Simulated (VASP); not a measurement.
# MgO: band structure

MgO, Fm-3m (no. 225), 2 atoms in the cell. TB-mBJ; PAW potentials Mg, O (PBE set).

What the run is for: bands; k points a path segment: 32; Route: KPOINTS_OPT.

## Input

INCAR.step1:
```
ISMEAR = 0
SIGMA = 0.03
LWAVE = True
LCHARG = False
NBANDS = 26
PREC = Accurate
LASPH = True
LREAL = False
ALGO = Normal
EDIFF = 1E-7
NELM = 120
GGA_COMPAT = False
ENCUT = 640
EFERMI = MIDGAP
GGA = PE
```

INCAR.step2, as INCAR.step1 but for:
```
- LWAVE = True
- GGA = PE
+ METAGGA = MBJ
+ LWAVE = False
+ LMIXTAU = True
+ ISTART = 1
```

KPOINTS:
```
Automatic mesh
0
Gamma
  14 14 14
  0 0 0
```

KPOINTS_OPT:
```
path GXWKGLUWLK,UX
32
line-mode
reciprocal
 0.0000000000  0.0000000000  0.0000000000  G
 0.5000000000  0.0000000000  0.5000000000  X

 0.5000000000  0.0000000000  0.5000000000  X
 0.5000000000  0.2500000000  0.7500000000  W

 0.5000000000  0.2500000000  0.7500000000  W
 0.3750000000  0.3750000000  0.7500000000  K

 0.3750000000  0.3750000000  0.7500000000  K
 0.0000000000  0.0000000000  0.0000000000  G

 0.0000000000  0.0000000000  0.0000000000  G
 0.5000000000  0.5000000000  0.5000000000  L

 0.5000000000  0.5000000000  0.5000000000  L
 0.6250000000  0.2500000000  0.6250000000  U

 0.6250000000  0.2500000000  0.6250000000  U
 0.5000000000  0.2500000000  0.7500000000  W

 0.5000000000  0.2500000000  0.7500000000  W
 0.5000000000  0.5000000000  0.5000000000  L

 0.5000000000  0.5000000000  0.5000000000  L
 0.3750000000  0.3750000000  0.7500000000  K

 0.6250000000  0.2500000000  0.6250000000  U
 0.5000000000  0.0000000000  0.5000000000  X
```

POSCAR:
```
MgO
1.0
    0.0000000000      2.0970013927      2.0970013927
    2.0970013927      0.0000000000      2.0970013927
    2.0970013927      2.0970013927      0.0000000000
Mg O
1 1
Direct
    0.0000000000      0.0000000000      0.0000000000
    0.5000000000      0.5000000000      0.5000000000
```

Commands (each step's output is kept before the next begins):
```
cat potpaw_PBE.64/Mg/POTCAR potpaw_PBE.64/O/POTCAR > POTCAR
cp INCAR.step1 INCAR
mpirun -np 1 vasp_std > vasp.out
cp INCAR.step2 INCAR
mpirun -np 1 vasp_std > vasp.out
```

## Result

- Gap on the path (eV): 6.912
- Direct gap on the path (eV): 6.912
- Smallest gap over path and mesh (eV): 6.912
- Fermi level (eV): 7.249

VASP 6.6.1 took 91 s on 1 core (Intel Xeon 6975P-C (Granite Rapids)), a shared host.
